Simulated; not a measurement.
Molecular dynamics on a 2×2×3 supercell (24 atoms) of CdO (CsCl type), relaxed with r2SCAN. Forces come from PBEsol: a Langevin thermostat at fixed volume, 100 K, steps of 3 fs. Spin polarisation is off, nuclei are classical, and the run is far too short for thermal averages. The structure comes from a prototype and may be hypothetical.

```yaml
crystal:
  lattice:
    - [5.7771477531, 0.0, 0.0]
    - [0.0, 5.7771477531, 0.0]
    - [0.0, 0.0, 8.6657216297]
  atoms:
    - { symbol: Cd, position: [0.0, 0.0, 0.0] }
    - { symbol: O, position: [0.25, 0.25, 0.1666666667] }
    - { symbol: Cd, position: [0.0, 0.0, 0.3333333333] }
    - { symbol: O, position: [0.25, 0.25, 0.5] }
    - { symbol: Cd, position: [0.0, 0.0, 0.6666666667] }
    - { symbol: O, position: [0.25, 0.25, 0.8333333333] }
    - { symbol: Cd, position: [0.0, 0.5, 0.0] }
    - { symbol: O, position: [0.25, 0.75, 0.1666666667] }
    - { symbol: Cd, position: [0.0, 0.5, 0.3333333333] }
    - { symbol: O, position: [0.25, 0.75, 0.5] }
    - { symbol: Cd, position: [0.0, 0.5, 0.6666666667] }
    - { symbol: O, position: [0.25, 0.75, 0.8333333333] }
    - { symbol: Cd, position: [0.5, 0.0, 0.0] }
    - { symbol: O, position: [0.75, 0.25, 0.1666666667] }
    - { symbol: Cd, position: [0.5, 0.0, 0.3333333333] }
    - { symbol: O, position: [0.75, 0.25, 0.5] }
    - { symbol: Cd, position: [0.5, 0.0, 0.6666666667] }
    - { symbol: O, position: [0.75, 0.25, 0.8333333333] }
    - { symbol: Cd, position: [0.5, 0.5, 0.0] }
    - { symbol: O, position: [0.75, 0.75, 0.1666666667] }
    - { symbol: Cd, position: [0.5, 0.5, 0.3333333333] }
    - { symbol: O, position: [0.75, 0.75, 0.5] }
    - { symbol: Cd, position: [0.5, 0.5, 0.6666666667] }
    - { symbol: O, position: [0.75, 0.75, 0.8333333333] }
kpoints:
  mp_grid: { grid: [2, 2, 2] }
hamiltonian:
  xc: pbesol
scf:
  occupations: { method: fermi_dirac, width: 0.02 }
md:
  ensemble: nvt_langevin
  temperature: 100
  timestep: 3.0
  n_steps: 30
  initial_velocities: maxwell_boltzmann
  seed: 7332
```

Run as `dft run input.yaml --threads 4 --pin off --max-ram 3686MiB --backend cpu --events-out ev --progress --plain --runs-dir out`. It took 4.5 min on 4 threads of Arm Neoverse N1, with other jobs on the host; peak host memory 1.5 GiB.

```
step  t (fs)  T (K)  free energy F from step 0 (meV/atom)  kinetic energy (meV/atom)  largest force (eV/Å)
   0       0     96                                   0.0                       12.4                  0.00
   1       3     94                                   0.2                       12.2                  0.11
   2       6     96                                   0.6                       12.4                  0.21
   3       9    102                                   1.2                       13.2                  0.29
   4      12     96                                   1.9                       12.3                  0.36
   5      15     92                                   2.4                       11.9                  0.41
   6      18     98                                   2.8                       12.6                  0.47
   7      21     84                                   3.0                       10.9                  0.52
   8      24     89                                   2.8                       11.5                  0.54
   9      27     78                                   2.1                       10.1                  0.54
  10      30     90                                   1.0                       11.6                  0.52
  11      33    101                                  -0.4                       13.1                  0.50
  12      36    108                                  -2.1                       14.0                  0.49
  13      39    130                                  -4.1                       16.8                  0.49
  14      42    145                                  -6.5                       18.7                  0.51
  15      45    161                                  -8.9                       20.9                  0.57
  16      48    191                                 -11.4                       24.6                  0.63
  17      51    210                                 -14.0                       27.2                  0.68
  18      54    218                                 -16.4                       28.2                  0.73
  19      57    226                                 -18.4                       29.3                  0.78
  20      60    241                                 -19.9                       31.1                  0.83
  21      63    249                                 -21.0                       32.2                  0.97
  22      66    245                                 -21.9                       31.7                  1.16
  23      69    223                                 -22.6                       28.8                  1.30
  24      72    217                                 -23.1                       28.0                  1.36
  25      75    206                                 -23.7                       26.7                  1.32
  26      78    199                                 -24.2                       25.7                  1.21
  27      81    196                                 -24.6                       25.4                  1.02
  28      84    188                                 -25.0                       24.2                  0.83
  29      87    185                                 -25.3                       23.9                  0.86
  30      90    181                                 -25.2                       23.4                  0.90
```

The temperature starts at 96 K, is lowest at step 9 (78 K, 27 fs) and ends at 181 K. The free energy ends below that of the starting lattice, which is therefore no minimum: the cell is distorting and heats up. By the last step the atoms have moved 0.30 Å in the root mean square, the drift of the whole cell taken out, 0.56 Å at most.

Positions (Å) and forces (eV/Å) at step 30:
```
Cd   0.074  -0.025  -0.096    -0.673   0.517  -0.243
O    1.437   1.010   1.334     0.187   0.409   0.390
Cd   0.030   0.056   2.812    -0.208  -0.185  -0.199
O    1.734   1.544   4.324    -0.196  -0.173   0.002
Cd   0.019  -0.134   5.768     0.210   0.220   0.482
O    1.314   1.726   7.155     0.142  -0.004  -0.038
Cd  -0.069   2.815   0.007     0.135   0.377   0.295
O    1.528   3.955   1.653    -0.374   0.154  -0.451
Cd  -0.004   2.955   2.950     0.236   0.053   0.057
O    1.322   4.403   4.546     0.331  -0.010  -0.164
Cd   0.031   2.820   5.757    -0.372  -0.202  -0.266
O    1.488   4.581   7.504     0.185  -0.628  -0.614
Cd   2.910   0.001   0.011     0.710   0.391  -0.243
O    4.352   1.947   1.632    -0.060  -0.492  -0.414
Cd   2.854  -0.003   2.923     0.470  -0.324  -0.136
O    4.575   0.942   4.387    -0.242   0.604  -0.095
Cd   2.865   0.113   5.754    -0.069  -0.156   0.292
O    4.239   1.520   7.404    -0.327   0.047   0.068
Cd   2.839   2.924   0.021    -0.138  -0.104   0.251
O    4.457   4.757   1.192    -0.256  -0.134   0.496
Cd   2.832   2.875   2.940     0.089  -0.401   0.044
O    4.230   3.930   4.158     0.193   0.142   0.224
Cd   2.936   2.934   5.854    -0.211   0.198  -0.254
O    4.247   4.445   6.837     0.236  -0.300   0.515
```
